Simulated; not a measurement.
**Harmonic thermodynamics of Tm$_{2}$SiO**

The calculation used DFT PBE, scalar-relativistic, plane waves, PAW, and for the lanthanide a 4f-in-core norm-conserving potential. Cutoff 690 eV, 10×8×4 k-points (Γ-centred), Gaussian smearing of 0.10 eV. No spin polarisation. Phonons by linear response, acoustic sum rule imposed.

Relaxed structure:
```cif
data_structure
_symmetry_space_group_name_H-M 'P2_1/m'
_symmetry_Int_Tables_number 11
_cell_length_a 3.6434
_cell_length_b 4.6550
_cell_length_c 8.7996
_cell_angle_alpha 90.000
_cell_angle_beta 101.910
_cell_angle_gamma 90.000
_cell_volume 146.03
loop_
_atom_site_label
_atom_site_type_symbol
_atom_site_symmetry_multiplicity
_atom_site_Wyckoff_symbol
_atom_site_fract_x
_atom_site_fract_y
_atom_site_fract_z
_atom_site_occupancy
Tm1 Tm 2 e 0.29210 0.25000 0.58458 1
Tm2 Tm 2 e 0.57133 0.25000 0.14235 1
Si1 Si 2 e 0.92373 0.25000 0.84811 1
O1 O 2 e 0.71733 0.25000 0.43453 1
```

The structure comes from a generated guess, relaxed at this level; another structure or a mixture of phases may lie lower. In a metal, frequencies and elastic constants depend on the k mesh and the smearing, soft modes and shear constants most. Some empty bands missed the eigensolver's threshold. The q mesh is coarse, so values between its points are rough.

Force constants from linear response on a 2×2×1 q mesh, interpolated to a fine mesh.

Phonon density of states, in bins of 10 cm⁻¹:
bin centre (cm⁻¹), share of modes (%) and a bar:
```
        5        0.0
       15        0.2 #
       25        0.5 ###
       35        0.8 ####
       45        1.9 ##########
       55        5.1 ##########################
       65        4.3 ######################
       75        4.6 ########################
       85        5.0 #########################
       95        3.7 ###################
      105        5.8 #############################
      115        5.0 #########################
      125        3.6 ##################
      135        1.9 #########
      145        0.9 #####
      155        2.2 ###########
      165        2.4 ############
      175        1.4 #######
      185        0.5 ###
      195        0.4 ##
      205        1.7 #########
      215        1.5 ########
      225        2.0 ##########
      235        3.3 #################
      245        5.9 ##############################
      255        4.9 #########################
      265        5.0 #########################
      275        0.7 ###
      285        0.5 ##
      295        0.4 ##
      305        0.5 ###
      315        0.8 ####
      325        4.3 ######################
      335        4.4 ######################
      345        1.7 #########
      355        1.9 ##########
      365        1.1 #####
      375        2.5 #############
      385        2.0 ##########
      395        3.3 #################
      405        1.2 ######
      415        0.1
```

(1) Give the zero-point energy per atom.

(2) How large are the vibrational entropy and heat capacity at 300 K?

(3) Tabulate them against temperature.

Results:

(1) 36.8 meV.

(2) S = 3.89 k_B and C_V = 2.73 k_B per atom, 91 % of the Dulong–Petit value.

(3)
| T (K) | F_vib (meV/atom) | S (k_B/atom) | C_V (k_B/atom) |
| --- | --- | --- | --- |
| 100 | 32.1 | 1.37 | 1.68 |
| 200 | 13.7 | 2.83 | 2.47 |
| 300 | -15.5 | 3.89 | 2.73 |
| 400 | -52.6 | 4.69 | 2.84 |
| 500 | -95.9 | 5.33 | 2.90 |
| 600 | -144.1 | 5.86 | 2.93 |
| 700 | -196.6 | 6.31 | 2.95 |
| 800 | -252.8 | 6.71 | 2.96 |
| 900 | -312.1 | 7.06 | 2.97 |
| 1000 | -374.3 | 7.37 | 2.97 |

The lanthanide is trivalent by construction, without f bands, f moments or other valences.

The PBE phonon run behind this needed 16 min of wall time on 3 threads of AMD EPYC 9R45 (Zen 5), with a peak memory of 3.3 GiB. Command: `dft run input.yaml --threads 3 --pin off --max-ram 8448MiB --backend cpu --events-out ev --progress --plain --runs-dir out`. The host was shared, and the program was a development build.
